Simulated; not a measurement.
# Cu27H5C4N: the cost of one run

Program: an electronic-structure code. Level of theory: DFT PBE+D3(BJ), scalar-relativistic, plane waves, PAW, and further levels as typed in the inputs. These are calculated values, not measurements.

### Step 1. The starting structure

Symmetry: P1, No. 1, triclinic system. Conventional cell: a = 7.669 Å, b = 7.669 Å, c = 22.174 Å, α = 90.00°, β = 90.00°, γ = 120.00°. Cu (site symmetry 1) is surrounded by 9 Cu at 2.56 Å. Only part of the 37 independent sites is listed.

Structure file:

```
CELL_PARAMETERS angstrom
7.66857 0.00000 0.00000
3.83429 6.64118 0.00000
0.00000 0.00000 22.17424
ATOMIC_POSITIONS crystal
Cu 0.11111 0.11111 0.40588
Cu 0.44444 0.11111 0.40588
Cu 0.77778 0.11111 0.40588
Cu 0.11111 0.44444 0.40588
Cu 0.44444 0.44444 0.40588
Cu 0.77778 0.44444 0.40588
Cu 0.11111 0.77778 0.40588
Cu 0.44444 0.77778 0.40588
Cu 0.77778 0.77778 0.40588
Cu 0.88889 0.22222 0.50000
Cu 0.22222 0.22222 0.50000
Cu 0.55556 0.22222 0.50000
Cu 0.88889 0.55556 0.50000
Cu 0.22222 0.55556 0.50000
Cu 0.55556 0.55556 0.50000
Cu 0.88889 0.88889 0.50000
Cu 0.22222 0.88889 0.50000
Cu 0.55556 0.88889 0.50000
Cu 0.00000 0.00000 0.59412
Cu 0.33333 0.00000 0.59412
Cu 0.66667 0.00000 0.59412
Cu 0.00000 0.33333 0.59412
Cu 0.33333 0.33333 0.59412
Cu 0.66667 0.33333 0.59412
Cu 0.00000 0.66667 0.59412
Cu 0.33333 0.66667 0.59412
Cu 0.66667 0.66667 0.59412
N 0.56636 0.50075 0.71138
C 0.35335 0.62664 0.71138
C 0.26623 0.50075 0.71138
C 0.42540 0.29704 0.71138
C 0.61089 0.29704 0.71138
H 0.67517 0.55100 0.71363
H 0.27204 0.78926 0.71363
H 0.10716 0.55100 0.71363
H 0.40840 0.16548 0.71363
H 0.75945 0.16548 0.71363
```

### Step 2. Relaxing the atoms: Cu27H5C4N slab, no spin

File input.yaml:

```yaml
crystal:
  lattice:
    - [7.668573042, 0.0, 0.0]
    - [3.834286521, 6.6411790651, 0.0]
    - [0.0, 0.0, 22.1742424462]
  atoms:
    - { symbol: Cu, position: [0.1111111111, 0.1111111111, 0.4058763235] }
    - { symbol: Cu, position: [0.4444444444, 0.1111111111, 0.4058763235] }
    - { symbol: Cu, position: [0.7777777778, 0.1111111111, 0.4058763235] }
    - { symbol: Cu, position: [0.1111111111, 0.4444444444, 0.4058763235] }
    - { symbol: Cu, position: [0.4444444444, 0.4444444444, 0.4058763235] }
    - { symbol: Cu, position: [0.7777777778, 0.4444444444, 0.4058763235] }
    - { symbol: Cu, position: [0.1111111111, 0.7777777778, 0.4058763235] }
    - { symbol: Cu, position: [0.4444444444, 0.7777777778, 0.4058763235] }
    - { symbol: Cu, position: [0.7777777778, 0.7777777778, 0.4058763235] }
    - { symbol: Cu, position: [-0.1111111111, 0.2222222222, 0.5] }
    - { symbol: Cu, position: [0.2222222222, 0.2222222222, 0.5] }
    - { symbol: Cu, position: [0.5555555556, 0.2222222222, 0.5] }
    - { symbol: Cu, position: [-0.1111111111, 0.5555555556, 0.5] }
    - { symbol: Cu, position: [0.2222222222, 0.5555555556, 0.5] }
    - { symbol: Cu, position: [0.5555555556, 0.5555555556, 0.5] }
    - { symbol: Cu, position: [-0.1111111111, 0.8888888889, 0.5] }
    - { symbol: Cu, position: [0.2222222222, 0.8888888889, 0.5] }
    - { symbol: Cu, position: [0.5555555556, 0.8888888889, 0.5] }
    - { symbol: Cu, position: [0.0, 0.0, 0.5941236765] }
    - { symbol: Cu, position: [0.3333333333, 0.0, 0.5941236765] }
    - { symbol: Cu, position: [0.6666666667, 0.0, 0.5941236765] }
    - { symbol: Cu, position: [0.0, 0.3333333333, 0.5941236765] }
    - { symbol: Cu, position: [0.3333333333, 0.3333333333, 0.5941236765] }
    - { symbol: Cu, position: [0.6666666667, 0.3333333333, 0.5941236765] }
    - { symbol: Cu, position: [0.0, 0.6666666667, 0.5941236765] }
    - { symbol: Cu, position: [0.3333333333, 0.6666666667, 0.5941236765] }
    - { symbol: Cu, position: [0.6666666667, 0.6666666667, 0.5941236765] }
    - { symbol: "N", position: [0.5663577411, 0.5007462787, 0.7113768366] }
    - { symbol: C, position: [0.3533461629, 0.6266410075, 0.7113768366] }
    - { symbol: C, position: [0.2662293135, 0.5007462787, 0.7113768366] }
    - { symbol: C, position: [0.4253997177, 0.2970443287, 0.7113768366] }
    - { symbol: C, position: [0.610889287, 0.2970443287, 0.7113768366] }
    - { symbol: H, position: [0.675172915, 0.5509991556, 0.7136317051] }
    - { symbol: H, position: [0.2720353001, 0.7892627331, 0.7136317051] }
    - { symbol: H, position: [0.1071612627, 0.5509991556, 0.7136317051] }
    - { symbol: H, position: [0.4084011186, 0.1654805889, 0.7136317051] }
    - { symbol: H, position: [0.7594516258, 0.1654805889, 0.7136317051] }
scf:
  occupations: { method: gaussian, width: 0.1 }
output:
  forces: true
  write_density: true
  write_potential: true
  elf: true
  volumetric_format: npy
hamiltonian:
  xc: pbe
  dispersion: d3bj
kpoints:
  mp_grid: { grid: [4, 4, 1] }
efield:
  axis: 3
  dipole_correction: true
relax:
  f_tol: 0.01
  max_steps: 70
  constraints: [{ sites: [0, 1, 2, 3, 4, 5, 6, 7, 8] }]
  escape_saddle: false
```

The run is started by

```sh
$ dft run input.yaml --threads 8 --pin off --max-ram 15360MiB --backend cpu --events-out ev --progress --plain --runs-dir out
```

Q: Estimate wall time and peak memory on 8 threads of Arm Neoverse N1, shared host.

About 79 min, with a peak of 11 GiB.
